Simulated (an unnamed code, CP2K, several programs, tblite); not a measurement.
Energy against volume for Cu2S built on the antifluorite prototype, at fixed shape and fractional coordinates, computed by several methods (PBE and r2SCAN, where shown, with plane waves in the unnamed code); the cell shown is that of r2SCAN. It is cubic, Fm-3m (No. 225); a = 5.529 Å in the conventional setting, 14.09 Å³ an atom. S has 8 Cu at 2.39 Å; Cu has 4 S at 2.39 Å. No spin polarisation. The prototype was imposed, so other structures may be more stable. Energies count from each curve's lowest point; fits are third-order Birch-Murnaghan.

```cif
data_structure
_symmetry_space_group_name_H-M 'P 1'
_symmetry_Int_Tables_number 1
_cell_length_a 3.9097
_cell_length_b 3.9097
_cell_length_c 3.9097
_cell_angle_alpha 60.000
_cell_angle_beta 60.000
_cell_angle_gamma 60.000
_cell_volume 42.26
loop_
_atom_site_label
_atom_site_type_symbol
_atom_site_fract_x
_atom_site_fract_y
_atom_site_fract_z
_atom_site_occupancy
S1 S 0.00000 0.00000 0.00000 1
Cu1 Cu 0.25000 0.25000 0.25000 1
Cu2 Cu 0.75000 0.75000 0.75000 1
```

**Question.** PBE/SZV (CP2K), on the shape of the cell shown, gives
```
V (Å³/atom)  E (meV/atom)
     12.396        322.49
     13.241        158.56
     14.086         61.63
     14.931         13.56
     15.777          0.00
```
What equilibrium volume and bulk modulus follow?

**Answer.** V₀ = 15.76 Å³ an atom and B₀ = 90 GPa. The lowest point lies at an end of the range, so the fit is barely bracketed.

**Question.** PBE, on the shape of its own relaxed cell, gives
```csv
V (Å³/atom),E (meV/atom)
13.589,18.20
14.022,4.35
14.456,0.00
14.890,3.59
15.323,13.83
```
What equilibrium volume and bulk modulus follow?

**Answer.** V₀ = 14.46 Å³ an atom and B₀ = 97 GPa.

**Question.** GFN1-xTB (tblite), on the shape of the cell shown, as a cluster of 96 atoms at the zone centre, gives
```csv
V (Å³/atom),E (meV/atom)
12.396,302.62
13.241,145.28
14.086,53.34
14.931,9.05
15.777,0.00
```
What equilibrium volume and bulk modulus follow?

**Answer.** V₀ = 15.61 Å³ an atom and B₀ = 96 GPa. The lowest point lies at an end of the range, so the fit is barely bracketed.

GFN2-xTB (tblite), on the shape of the cell shown, as a cluster of 96 atoms at the zone centre:
```csv
V (Å³/atom),E (meV/atom)
12.396,53.16
13.241,11.36
14.086,0.00
14.931,10.35
15.777,38.54
```
V₀ = 14.07 Å³ an atom and B₀ = 71 GPa.

light PBE (260 eV and a coarse mesh), on the shape of the cell shown:

| V (Å³/atom) | E (meV/atom) |
| --- | --- |
| 12.959 | 175.91 |
| 13.523 | 70.43 |
| 14.086 | 0.00 |
| 14.650 | 21.65 |
| 15.213 | 26.55 |
| 15.777 | 33.38 |

The points scatter about the fit by more than 0.3 meV an atom, since at so low a cutoff the number of plane waves jumps with the volume, so no fit is quoted.

Wall time of the runs, where recorded: PBE single point in the unnamed code (11 runs, 3 atoms), 0.44 to 0.8 s each on 2 threads. They ran on Arm Neoverse V1. The hosts were shared, so the times are rough. The unnamed code was a development build.
